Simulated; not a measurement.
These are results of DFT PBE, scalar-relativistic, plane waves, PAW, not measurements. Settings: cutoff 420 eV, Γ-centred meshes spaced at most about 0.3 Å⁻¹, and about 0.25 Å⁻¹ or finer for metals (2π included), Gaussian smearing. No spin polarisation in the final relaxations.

These are static total energies at zero pressure.

Two forms of AlB2P3 were relaxed alike.

1.

```
CELL_PARAMETERS angstrom
2.45462 1.41717 4.31712
-2.45462 1.41717 4.31712
0.00000 -2.83435 4.31712
ATOMIC_POSITIONS crystal
Al 0.00000 0.00000 0.00000
B 0.71845 0.71845 0.71845
B 0.28155 0.28155 0.28155
P 0.00000 0.50000 0.00000
P 0.50000 0.00000 0.00000
P 0.00000 0.00000 0.50000
```

2.

```
CELL_PARAMETERS angstrom
5.45031 0.00000 0.00000
-2.72515 4.72010 0.00000
0.00000 0.00000 2.92095
ATOMIC_POSITIONS crystal
Al 0.00000 0.00000 0.50000
B 0.33333 0.66667 0.50000
B 0.66667 0.33333 0.50000
P 0.50000 0.50000 0.00000
P 0.50000 0.00000 0.00000
P 0.00000 0.50000 0.00000
```

Task: Which form is favoured at zero pressure, and by what margin per atom?

Result: Cell 2 is lower, by 287 meV/atom. Cell 1 has space group R-3m (No. 166), 15.0 Å³/atom and no gap on its mesh; cell 2 has space group P6/mmm (No. 191), 12.5 Å³/atom and no gap. The shortest distance is 2.05 Å (B–P) in cell 1 and 2.15 Å (B–P) in cell 2. Cell 1 holds P–P nets (shortest 2.45 Å); in cell 2 the shortest P–P distance is 2.73 Å, near bonding range too. The denser one is the lower, and pressure would at first widen the difference. Even the lower one lies +0.75 eV/atom against the reference forms of the elements (uncorrected), so neither is stable at this level. In cell 1, around Al lie 6 P at 2.58 Å and 6 B at 2.91 Å; around B lie 3 P at 2.05 Å and 3 Al at 2.91 Å; P has 2 B at 2.05 Å, 4 P at 2.45 Å and 2 Al at 2.58 Å. In cell 2, Al has 2 Al at 2.92 Å, 12 P at 3.09 Å and 6 B at 3.15 Å; B is surrounded by 6 P at 2.15 Å, 2 B at 2.92 Å, 3 Al at 3.15 Å and 3 B at 3.15 Å; P has 4 B at 2.15 Å, 4 P at 2.73 Å, 2 P at 2.92 Å and 4 Al at 3.09 Å. Both come from invented guesses. A third cell relaxed alike, in P4mm, lies 196 meV/atom below the lower of the two.

Cells relaxed within their symmetry can be saddle points.

Cost: 3 of the runs behind this (PBE cell relaxation; inputs of 6 atoms) took 1.9 to 3.7 min of wall time each, on one thread of Intel Xeon at 2.5 GHz (Skylake/Cascade Lake). Launch command: `dft run input.yaml --threads 1 --pin off --max-ram 2560MiB --backend cpu --events-out ev --progress --plain --runs-dir out`. The hosts were shared with other jobs. The program was a development build.
